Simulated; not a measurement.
**Stability checks on a candidate for BeH2**

The structure comes from a generated guess, relaxed at this level; another structure or a mixture of phases may lie lower.

All numbers below come from an electronic-structure code, DFT PBE, scalar-relativistic, plane waves, PAW. Settings of the last relaxation (6-atom cell): 420 eV, 8×8×8 k points, Gaussian smearing of 0.02 eV, no spin polarisation.

Space group I-42d (No. 122). a = 4.040 Å, b = 4.040 Å, c = 6.072 Å, α = 90.00°, β = 90.00°, γ = 90.00°
```
atom  site  symmetry       x       y       z
  Be    4a      -4.. 0.0000  0.5000  0.2500
   H    8d       .2. 0.7500  0.6660  0.3750
```

The zero of energy is the elements' standard structures at the same level (H₂ as a molecule); no fitted shifts are applied.

Question: These tests were run: energy against the elements; phonons on a 4×4×4 q mesh; elastic tensor. What do they show?

Answer:

| test | result |
| --- | --- |
| energy against the elements | −0.049 eV/atom |
| phonons on a 4×4×4 q mesh | no imaginary mode on the mesh |
| elastic tensor | least eigenvalue 16 GPa |

It fails none of these tests. Whether a mixture of other phases lies lower isn't tested here.

With hydrogen, zero-point motion can shift formation energies by some tens of meV/atom. The run for the phonons used an 8×8×8 k mesh. The run for the elastic tensor used an 8×8×8 k mesh.

Wall-clock times, where recorded: PBE single point (6 atoms), 0.79 s; PBE cell relaxation (6 atoms), 5 s; PBE elastic-constant run (6 atoms), 58 s; PBE phonon run, 7.4 min. They ran on 4 threads of Intel Xeon Platinum 8259CL (Skylake/Cascade Lake). The times give a sense of scale, and aren't a controlled comparison. The hosts were shared, and the program was a development build.
